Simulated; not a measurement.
All numbers below come from DFT PBE, scalar-relativistic, plane waves, PAW. Each cell gets a short relaxation within its symmetry: 420 eV, a coarse mesh through Γ, smearing of 0.2 eV, at most 16 steps to 0.08 eV/Å and 0.8 GPa. No spin polarisation. Energies are free energies per atom, good to about 0.1 eV/atom between metallic cells, end volumes are rough, and groups of ends are read at 0.1 Å.

Two trial cells of Ge2RuW4, not yet relaxed:

A.

```
CELL_PARAMETERS angstrom
2.26500 1.30770 6.50000
-2.26500 1.30770 6.50000
0.00000 -2.61540 6.50000
ATOMIC_POSITIONS crystal
Ge 0.28570 0.28570 0.28570
Ge 0.71430 0.71430 0.71430
Ru 0.00000 0.00000 0.00000
W 0.57140 0.57140 0.57140
W 0.14290 0.14290 0.14290
W 0.85710 0.85710 0.85710
W 0.42860 0.42860 0.42860
```

B.

```
CELL_PARAMETERS angstrom
-2.88952 2.88952 3.68104
2.88952 -2.88952 3.68104
2.88952 2.88952 -3.68104
ATOMIC_POSITIONS crystal
Ge 0.75000 0.25000 0.50000
Ge 0.25000 0.75000 0.50000
Ru 0.00000 0.00000 0.00000
W 0.22395 0.22395 0.44789
W 0.77605 0.77605 0.55211
W 0.22395 0.77605 0.00000
W 0.77605 0.22395 0.00000
```

**Question.** Which is lower as given, and which after relaxing?

**Answer.** As given, A is lower by 4.43 eV/atom. Relaxed, A is lower by 0.46 eV/atom, so the order holds. A goes from R-3m at 16.5 Å³/atom to R-3m at 15.3 Å³/atom and gains 0.07 eV/atom. B goes from I4/mmm at 17.6 Å³/atom to I4/mmm at 16.3 Å³/atom and gains 4.04 eV/atom. The closest pair in A goes from Ge–Ru, Ge–W and W–W at 2.77 Å to W–W at 2.67 Å. The closest pair in B goes from Ru–W at 1.83 Å to Ge–Ge at 2.53 Å. At the end: counting Ru or W atoms around Ge (for each partner element, those within 1.25 times its shortest distance or 1.15 times the sum of covalent radii, where it is the nearest in units of that sum or under 1.3), A has Ge 11 and B has Ge 8. B holds Ge–Ge chains (shortest 2.53 Å); in A the shortest Ge–Ge distance is 3.14 Å.

These runs have no spin–orbit coupling, which can matter for W.

Time and hardware: of two of the runs behind this (PBE cell relaxation; inputs of 7 atoms), the shorter took 31 s of wall time and the longer 85 s, on one thread of Intel Xeon at 2.7 GHz. Launch command: `dft run input.yaml --threads 1 --pin off --max-ram 2560MiB --backend cpu --events-out ev --progress --plain --runs-dir out`. The hosts were shared with other jobs. The program was a development build.
